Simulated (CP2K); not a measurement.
## ZrAs in CP2K: the effect of dispersion

ZrAs:

```
Zr As
1.0
     3.10380    0.00000    0.00000
    -1.55190    2.68797    0.00000
     0.00000    0.00000    5.40108
Zr As
1 1
Direct
  0.00000 0.00000 0.00000
  0.00000 0.00000 0.50000
```

The cell was built by a generator and needn't be a form met in nature.

Alike in all runs:

* Program: CP2K 2026.2
* Task: single point
* Functional: PBEsol
* Potentials or basis: POTENTIAL_UZH Zr GTH-PBE-q12, As GTH-PBE-q5; TZVP-MOLOPT-PBE-GTH basis
* Density cutoff: 6123 eV
* k mesh: 10 × 10 × 5
* Occupations: fermi-dirac, width 0.05 eV
* Spin: no spin polarisation

| dispersion | pressure (GPa) |
| --- | --- |
| none | -2.1 |
| D3 | ? |
| D3(BJ) | -5.5 |
| D4 | -3.3 |
| rVV10 | -2.4 |
| D3(BJ)+ATM | -5.2 |

Question: What does the run with dispersion D3 give?

Answer: Pressure -4.0 GPa.

Caveats: the potentials were made for another functional, which shifts forces and pressure; the basis of atomic orbitals isn't converged, which shifts pressures, moduli and gaps; pairwise dispersion overbinds metals, which lowers pressure and volume (some runs).

Cost: 6 timed runs behind this (inputs of 2 atoms) needed 61 to 70 s of wall time each (median 63 s), on one thread of Arm Neoverse V1. For example: PBEsol+D3(BJ) single point, 61 s; PBEsol+D3 single point, 64 s. The times give a sense of scale, and aren't a controlled comparison. The hosts were shared with other jobs.
